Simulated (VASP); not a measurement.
# CsH (F-43m) in VASP: notebook

Aim: see how the results for CsH move with the level of theory and the settings. Levels: PBE, HSE06, PBEsol. Tasks: single point.

Program: VASP 6.6.1. These are calculated values, not measurements. Logs are shortened: lines on timing, memory, paths and dates and some standing lists are left out, and cuts for length are marked.

### Step 1. The structure

It takes space group F-43m (No. 216, cubic). The conventional cell has a = 6.990 Å, b = 6.990 Å, c = 6.990 Å, α = 90.00°, β = 90.00°, γ = 90.00°. Cs (site symmetry -43m) has 4 H at 3.03 Å as nearest neighbours. H (site symmetry -43m) is surrounded by 4 Cs at 3.03 Å.

The cell was built by a generator and needn't be a form met in nature.

### Step 2. Single point, PBE

Contents of INCAR:

```
PREC     = Accurate       # precision mode
ENCUT    = 520            # plane-wave cutoff, eV
EDIFF    = 1E-6           # SCF threshold, eV
ISMEAR   = 0              # smearing method
SIGMA    = 0.01           # smearing width, eV
LREAL    = False          # projectors in reciprocal space
LASPH    = True           # aspherical terms in the spheres
NELM     = 100            # most SCF steps
ALGO     = Fast           # electronic algorithm
ISIF     = 2              # what is computed and relaxed
LWAVE    = False          # write WAVECAR
LCHARG   = False          # write CHGCAR
GGA      = PE             # functional
NBANDS   = 12             # bands
```

Contents of KPOINTS:

```
Automatic mesh
0
Gamma
  4 4 4
```

Contents of POSCAR:

```
CsH
1.0
    0.0000000000      3.4951746506      3.4951746506
    3.4951746506      0.0000000000      3.4951746506
    3.4951746506      3.4951746506      0.0000000000
Cs H
1 1
Direct
    0.0000000000      0.0000000000      0.0000000000
    0.2500000000      0.2500000000      0.2500000000
```

Potentials or basis: VASP PAW PBE potentials, release 64 (Cs_sv, H).

On the command line:

```
cat potpaw_PBE.64/Cs_sv/POTCAR potpaw_PBE.64/H/POTCAR > POTCAR
mpirun -np 1 vasp_std > vasp.out
```

OUTCAR:

```text
PREC = Accurate
   ENCUT = 520
   EDIFF = 1E-6
   ISMEAR = 0
   LREAL = False
   LASPH = True
   NELM = 100
   ISIF = 2
   GGA = PE

 ion  position               nearest neighbor table
   1  0.000  0.000  0.000-
   2  0.250  0.250  0.250-

  LATTYP: Found a face centered cubic cell.
 ALAT       =     6.9903493012

  Lattice vectors:

 A1 = (   0.0000000000,   3.4951746506,   3.4951746506)
 A2 = (   3.4951746506,   0.0000000000,   3.4951746506)
 A3 = (   3.4951746506,   3.4951746506,   0.0000000000)

Analysis of symmetry for initial positions (statically):
=====================================================================
 Subroutine PRICEL returns:
 Original cell was already a primitive cell.

 Routine SETGRP: Setting up the symmetry group for a
 face centered cubic supercell.

 Subroutine GETGRP returns: Found 24 space group operations
 (whereof 24 operations were pure point group operations)
 out of a pool of 48 trial point group operations.

The static configuration has the point symmetry T_d .

Analysis of symmetry for dynamics (positions and initial velocities):
=====================================================================
 Subroutine PRICEL returns:
 Original cell was already a primitive cell.

 Routine SETGRP: Setting up the symmetry group for a
 face centered cubic supercell.

 Subroutine GETGRP returns: Found 24 space group operations
 (whereof 24 operations were pure point group operations)
 out of a pool of 48 trial point group operations.

The dynamic configuration has the point symmetry T_d .

 Subroutine INISYM returns: Found 24 space group operations
 (whereof 24 operations are pure point group operations),
 and found     1 'primitive' translations

----------------------------------------------------------------------------------------

                                     Primitive cell

  volume of cell :      85.3958

  direct lattice vectors                    reciprocal lattice vectors
     0.000000000  3.495174651  3.495174651    -0.143054368  0.143054368  0.143054368
     3.495174651  0.000000000  3.495174651     0.143054368 -0.143054368  0.143054368
     3.495174651  3.495174651  0.000000000     0.143054368  0.143054368 -0.143054368

  length of vectors
     4.942923394  4.942923394  4.942923394     0.247777433  0.247777433  0.247777433

  position of ions in fractional coordinates (direct lattice)
     0.000000000  0.000000000  0.000000000
     0.250000000  0.250000000  0.250000000

  ion indices of the primitive-cell ions
   primitive index   ion index
                 1           1
                 2           2

----------------------------------------------------------------------------------------

 KPOINTS: Automatic mesh

Automatic generation of k-mesh.
 Grid dimensions read from file:
 generate k-points for:    4    4    4

 Generating k-lattice:

  Cartesian coordinates                     Fractional coordinates (reciprocal lattice)
    -0.035763592  0.035763592  0.035763592     0.250000000  0.000000000  0.000000000
     0.035763592 -0.035763592  0.035763592     0.000000000  0.250000000  0.000000000
     0.035763592  0.035763592 -0.035763592     0.000000000  0.000000000  0.250000000

  Length of vectors
     0.061944358  0.061944358  0.061944358

  Shift w.r.t. Gamma in fractional coordinates (k-lattice)
     0.000000000  0.000000000  0.000000000

 Subroutine IBZKPT returns following result:
 ===========================================

 Found      8 irreducible k-points:

 Following reciprocal coordinates:
            Coordinates               Weight
  0.000000  0.000000  0.000000      1.000000
  0.250000  0.000000  0.000000      8.000000
  0.500000  0.000000  0.000000      4.000000
  0.250000  0.250000  0.000000      6.000000
  0.500000  0.250000  0.000000     24.000000
 -0.250000  0.250000  0.000000     12.000000
  0.500000  0.500000  0.000000      3.000000
 -0.250000  0.500000  0.250000      6.000000
   k-points           NKPTS =      8   k-points in BZ     NKDIM =      8   number of bands    NBANDS=     12
   number of dos      NEDOS =    301   number of ions     NIONS =      2
   total plane-waves  NPLWV =  64000
   dimension x,y,z NGX =    40 NGY =   40 NGZ =   40
   dimension x,y,z NGXF=    80 NGYF=   80 NGZF=   80
   ions per type =               1   1
   NGX,Y,Z   is equivalent  to a cutoff of  13.45, 13.45, 13.45 a.u.
   NGXF,Y,Z  is equivalent  to a cutoff of  26.91, 26.91, 26.91 a.u.
 SYSTEM =  unknown system
   PREC   = accura    normal or accurate (medium, high low for compatibility)
   ISTART =      0    job   : 0-new  1-cont  2-samecut
   ICHARG =      2    charge: 1-file 2-atom 10-const
   ISPIN  =      1    spin polarized calculation?
   LNONCOLLINEAR =      F non collinear calculations
   LSORBIT =      F    spin-orbit coupling
   LASPH  =      T    aspherical Exc in radial PAW
   ENCUT  =  520.0 eV  38.22 Ry    6.18 a.u.   9.19  9.19  9.19*2*pi/ulx,y,z
   NELM   =    100;   NELMIN=  2; NELMDL= -5     # of ELM steps
   EDIFF  = 0.1E-05   stopping-criterion for ELM
   LREAL  =      F    real-space projection
   EDIFFG = 0.1E-04   stopping-criterion for IOM
   NSW    =      0    number of steps for IOM
   IBRION =     -1    ionic relax: 0-MD 1-quasi-New 2-CG
   NFREE  =      0    steps in history (QN), initial steepest desc. (CG)
   ISIF   =      2    stress and relaxation
   ISYM   =      2    0-nonsym 1-usesym 2-fastsym
   POTIM  = 0.5000    time-step for ionic-motion
   TEBEG  =    0.0;   TEEND  =   0.0 temperature during run
   PSTRESS=    0.0 pullay stress
   NELECT =      10.0000    total number of electrons
   NUPDOWN=      -1.0000    fix difference up-down
   EMIN   =  10.00;   EMAX   =-10.00  energy-range for DOS
   EFERMI =   0.00;   METHOD = LEGACY
   ISMEAR =     0;   SIGMA  =   0.01  broadening in eV -4-tet -1-fermi 0-gaus
   EFERMI_NEDOS =   21; number of points for ismear=-14 and -15
   IALGO  =     68    algorithm
   IMIX   =      4    mixing-type and parameters
     AMIX     =   0.40;   BMIX     =  1.00
     AMIX_MAG =   1.60;   BMIX_MAG =  1.00
  volume/ion in A,a.u.               =      42.70       288.14
  Fermi-wavevector in a.u.,A,eV,Ry     =   0.800933  1.513543  8.728042  0.641493
  Thomas-Fermi vector in A             =   1.908323
   LORBIT       =      0    0 simple, 1 ext, 2 COOP (PROOUT), +10 PAW based schemes
   GGA     = PE    functional components
   LHFCALC =     F    Hartree Fock is set to
   AEXX    =    0.0000 exact exchange contribution
   IVDW    =     0    specifies the selected vdW correction
   LEPSILON=     F    determine dielectric tensor
   LRPA    =     F    only Hartree local field effects (RPA)
 non-spin polarized calculation
 RMM-DIIS sequential band-by-band and
 Gauss-broadening in eV      SIGMA  =   0.01
  energy-cutoff  :      520.00
  volume of cell :       85.40
 maximum number of plane-waves:      2332
 NGX is ok and might be reduce to    40
   NGX = 19   NGY = 19   NGZ = 19

 number of electron      10.0000000 magnetization

 Free energy of the ion-electron system (eV)
  ---------------------------------------------------
  ext. energy  EPLUGINS =         0.00000000
  ---------------------------------------------------
  free energy    TOTEN  =        -4.44406130 eV

  energy without entropy =       -4.44406130  energy(sigma->0) =       -4.44406130

 E-fermi :  -0.9413     XC(G=0):  -6.0517

 val. band max:       -0.9974268521   @ k =  -0.2500   0.5000   0.2500
 cond. band min:       1.8716802241   @ k =   0.5000   0.5000   0.0000
 fundamental gap:      2.8691070762
 Fermi energy:        -0.9413113872

 k-point     1 :       0.0000    0.0000    0.0000
  band No.  band energies     occupation
      1     -22.1222      2.00000
      2      -8.7960      2.00000
      3      -8.7960      2.00000
      4      -8.7960      2.00000
      5      -2.0549      2.00000
      6       3.2137      0.00000
      7       4.0808      0.00000
      8       4.0808      0.00000
      9       4.0808      0.00000
     10       5.6325      0.00000
     11       5.6325      0.00000
     12       9.0141      0.00000

 k-point     2 :       0.2500    0.0000    0.0000
  band No.  band energies     occupation
      1     -22.1094      2.00000
      2      -9.0023      2.00000
      3      -8.8199      2.00000
      4      -8.8199      2.00000
      5      -1.6100      2.00000
      6       2.3710      0.00000
      7       4.2533      0.00000
      8       4.2533      0.00000
      9       5.4726      0.00000
     10       5.5018      0.00000
     11       5.5018      0.00000
     12       8.1361      0.00000

 k-point     3 :       0.5000    0.0000    0.0000
  band No.  band energies     occupation
      1     -22.0966      2.00000
      2      -9.1905      2.00000
      3      -8.8435      2.00000
      4      -8.8435      2.00000
      5      -1.2879      2.00000
      6       2.6397      0.00000
      7       4.0178      0.00000
      8       4.0178      0.00000
      9       5.3910      0.00000
     10       6.6646      0.00000
     11       6.6646      0.00000
     12       7.2698      0.00000

 k-point     4 :       0.2500    0.2500    0.0000
  band No.  band energies     occupation
      1     -22.1052      2.00000
      2      -9.0016      2.00000
      3      -8.8609      2.00000
      4      -8.8609      2.00000
      5      -1.4584      2.00000
      6       2.0904      0.00000
      7       3.9632      0.00000
      8       4.7557      0.00000
      9       4.7557      0.00000
     10       6.0932      0.00000
     11       6.4098      0.00000
     12       9.4675      0.00000

 k-point     5 :       0.5000    0.2500    0.0000
  band No.  band energies     occupation
      1     -22.0924      2.00000
      2      -9.1288      2.00000
      3      -8.9474      2.00000
      4      -8.8844      2.00000
      5      -1.1169      2.00000
      6       2.3868      0.00000
      7       3.2588      0.00000
      8       4.7771      0.00000
      9       5.7738      0.00000
     10       6.7471      0.00000
     11       7.0698      0.00000
     12       7.5176      0.00000

 k-point     6 :      -0.2500    0.2500    0.0000
  band No.  band energies     occupation
      1     -22.0966      2.00000
      2      -9.0842      2.00000
      3      -8.9569      2.00000
      4      -8.8439      2.00000
      5      -1.2189      2.00000
      6       2.5130      0.00000
      7       3.3280      0.00000
      8       4.6236      0.00000
      9       5.2542      0.00000
     10       6.5008      0.00000
     11       6.9171      0.00000
     12       7.7255      0.00000

 k-point     7 :       0.5000    0.5000    0.0000
  band No.  band energies     occupation
      1     -22.0881      2.00000
      2      -9.1799      2.00000
      3      -8.9245      2.00000
      4      -8.9245      2.00000
      5      -1.0367      2.00000
      6       1.8717      0.00000
      7       3.3443      0.00000
      8       6.6036      0.00000
      9       6.6036      0.00000
     10       6.7245      0.00000
     11       7.0177      0.00000
     12       7.0183      0.00000

 k-point     8 :      -0.2500    0.5000    0.2500
  band No.  band energies     occupation
      1     -22.0881      2.00000
      2      -9.0831      2.00000
      3      -9.0281      2.00000
      4      -8.9297      2.00000
      5      -0.9974      2.00000
      6       2.5419      0.00000
      7       3.2662      0.00000
      8       4.1625      0.00000
      9       6.8427      0.00000
     10       6.9535      0.00000
     11       7.0118      0.00000
     12       7.1195      0.00000

------------------------ aborting loop because EDIFF is reached ----------------------------------------

  FORCE on cell =-STRESS in cart. coord.  units (eV):
  Direction    XX          YY          ZZ          XY          YZ          ZX
  --------------------------------------------------------------------------------------
  -------------------------------------------------------------------------------------
  Total        0.0110542      0.0110542      0.0110542      0.0000000      0.0000000     -0.0000000
  in kB        0.2073964      0.2073964      0.2073964      0.0000000      0.0000000     -0.0000000
  external PRESSURE =       0.2073964 kB  Pullay stress =       0.0000000 kB

 VOLUME and BASIS-vectors are now :
 -----------------------------------------------------------------------------
  energy-cutoff  :      520.00
  volume of cell :       85.40
      direct lattice vectors                 reciprocal lattice vectors
     0.000000000  3.495174651  3.495174651    -0.143054368  0.143054368  0.143054368
     3.495174651  0.000000000  3.495174651     0.143054368 -0.143054368  0.143054368
     3.495174651  3.495174651  0.000000000     0.143054368  0.143054368 -0.143054368

 POSITION                                       TOTAL-FORCE (eV/Angst)
 -----------------------------------------------------------------------------------
      0.00000      0.00000      0.00000        -0.000000     -0.000000     -0.000000
      1.74759      1.74759      1.74759         0.000000      0.000000      0.000000
 -----------------------------------------------------------------------------------
    total drift:                                0.000000      0.000000      0.000000

  FREE ENERGIE OF THE ION-ELECTRON SYSTEM (eV)
  ---------------------------------------------------
  free  energy   TOTEN  =        -4.4440612988 eV

  energy  without entropy=       -4.4440612988  energy(sigma->0) =       -4.44406130
```

Run time: 10 s. Hardware: 1 thread of Intel Xeon Platinum 8488C (Sapphire Rapids), shared host; peak memory 0.23 GiB.

What came out:

| Item | Value |
| --- | --- |
| Free energy | -4.4441 eV |
| Pressure | 0.0 GPa |
| Band gap on the k mesh | 2.87 eV, indirect (least direct gap 2.91 eV) |

Levels at points of the mesh, in eV from the valence-band top:
```tsv
k point	band 2	band 3	band 4	band 5	band 6	band 7	band 8	band 9
(0.00, 0.00, 0.00)	-7.80	-7.80	-7.80	-1.06	4.21	5.08	5.08	5.08
(0.50, 0.00, 0.00)	-8.19	-7.85	-7.85	-0.29	3.64	5.02	5.02	6.39
(0.50, 0.50, 0.00)	-8.18	-7.93	-7.93	-0.04	2.87	4.34	7.60	7.60
```

Caveat: spin-orbit coupling is left out, which moves the levels of the heavy elements. A hybrid or GW would open this gap; PBE tends to underestimate it.

### Step 3. Single point, HSE06

POSCAR is that of step 2.

Contents of INCAR.step1:

```
  PREC = Accurate
  ENCUT = 520
  EDIFF = 1E-5
  ISMEAR = 0
  SIGMA = 0.01
  LREAL = F
  LASPH = T
  NELM = 80
  ALGO = Normal
  ISIF = 2
  LWAVE = T
  LCHARG = F
  GGA = PE
  NBANDS = 12
```

Contents of INCAR.step2:

```
  PREC = Accurate
  ENCUT = 520
  EDIFF = 1E-7
  ISMEAR = 0
  SIGMA = 0.01
  LREAL = F
  LASPH = T
  NELM = 80
  ALGO = Normal
  ISIF = 2
  LWAVE = F
  LCHARG = F
  GGA = PE
  LHFCALC = T
  HFSCREEN = 0.2079
  PRECFOCK = Normal
  ISTART = 1
  NBANDS = 12
```

KPOINTS is that of step 2.

Potentials or basis: VASP PAW PBE potentials, release 64 (Cs_sv, H).

On the command line:

```
cat potpaw_PBE.64/Cs_sv/POTCAR potpaw_PBE.64/H/POTCAR > POTCAR
cp INCAR.step1 INCAR
mpirun -np 1 vasp_std > vasp.out
cp INCAR.step2 INCAR
mpirun -np 1 vasp_std > vasp.out
```

Run time: 4.1 min. Hardware: 1 thread of Intel Xeon Platinum 8488C (Sapphire Rapids), shared host; peak memory 0.34 GiB.

It converged, with:

* Free energy: -5.0808 eV
* Pressure: 0.0 GPa
* Band gap on the k mesh: 3.78 eV, indirect (least direct gap 3.81 eV)

Levels at points of the mesh, in eV from the valence-band top:
```csv
k point,band 1,band 2,band 3,band 4,band 5,band 6,band 7,band 8,band 9,band 10
"(0.00, 0.00, 0.00)",-22.58,-8.23,-8.23,-8.23,-1.07,5.14,6.15,6.15,6.15,7.83
"(0.50, 0.00, 0.00)",-22.55,-8.66,-8.28,-8.28,-0.29,4.53,6.08,6.08,7.35,8.93
"(0.50, 0.50, 0.00)",-22.54,-8.65,-8.37,-8.37,-0.03,3.78,5.30,8.64,8.64,9.01
```

Caveat: the PAW data sets were made with another functional, which shifts forces and pressure a little; spin-orbit coupling is left out, which moves the levels of the heavy elements. A k mesh can miss the band edges.

### Step 4. Single point, PBEsol

Contents of INCAR:

```
SYSTEM = CsH
  ALGO = Normal
  EDIFF = 1E-7
  ENCUT = 520
  GGA = PS
  ISIF = 2
  ISMEAR = 0
  LASPH = .TRUE.
  LCHARG = .FALSE.
  LREAL = .FALSE.
  LWAVE = .FALSE.
  NBANDS = 12
  NELM = 100
  PREC = Accurate
  SIGMA = 0.01
```

Contents of KPOINTS:

```
k-points
0
G
  4 4 4
  0 0 0
```

POSCAR is that of step 3.

On the command line:

```
cat potpaw_PBE.64/Cs_sv/POTCAR potpaw_PBE.64/H/POTCAR > POTCAR
mpirun -np 1 vasp_std > vasp.out
```

Wall time 8.8 s (1 thread of Intel Xeon Platinum 8488C (Sapphire Rapids), shared host); peak memory 0.23 GiB.

The run converged. Its results:

| Property | Result |
| --- | --- |
| Free energy | -4.4337 eV |
| Pressure | -0.4 GPa |
| Band gap on the k mesh | 2.77 eV, indirect (least direct gap 2.81 eV) |

Levels at points of the mesh, in eV from the valence-band top:
| k point | band 1 | band 2 | band 3 | band 4 | band 5 | band 6 | band 7 | band 8 | band 9 | band 10 |
| --- | --- | --- | --- | --- | --- | --- | --- | --- | --- | --- |
| (0.00, 0.00, 0.00) | -21.16 | -7.81 | -7.81 | -7.81 | -1.10 | 4.22 | 5.00 | 5.00 | 5.00 | 6.59 |
| (0.50, 0.00, 0.00) | -21.13 | -8.21 | -7.86 | -7.86 | -0.30 | 3.57 | 4.94 | 4.94 | 6.32 | 7.63 |
| (0.50, 0.50, 0.00) | -21.12 | -8.20 | -7.94 | -7.94 | -0.04 | 2.77 | 4.31 | 7.49 | 7.49 | 7.70 |

Caveat: the PAW data sets were made with another functional, which shifts forces and pressure a little; spin-orbit coupling is left out, which moves the levels of the heavy elements.

### Step 5. The runs side by side

```csv
level,exchange at q = 0,grid for exact exchange (PRECFOCK),screening parameter,gap on the mesh (eV),pressure (GPa)
PBE,-,-,-,2.87,0.0
HSE06,truncated,Normal,0.2079 1/A,3.78,0.0
PBEsol,-,-,-,2.77,-0.4
```

Alike in all rows: task single point; potentials or basis VASP PAW PBE potentials, release 64 (Cs_sv, H); no spin polarisation; cell as given; k mesh 4 × 4 × 4; cutoff (eV) 520; smearing gaussian 0.01 eV.

On the cell as given the gap runs from 2.77 eV (PBEsol) to 3.78 eV (HSE06). The pressure there spans -0.4 GPa (PBEsol) to 0.0 GPa (PBE); a positive pressure means that this level wants a larger cell, a negative one a smaller.

Caveats: spin-orbit coupling is left out, which moves the levels of the heavy elements; the PAW data sets were made with another functional, which shifts forces and pressure a little (some runs).

Absolute energies hang on the potentials; compare differences alone.
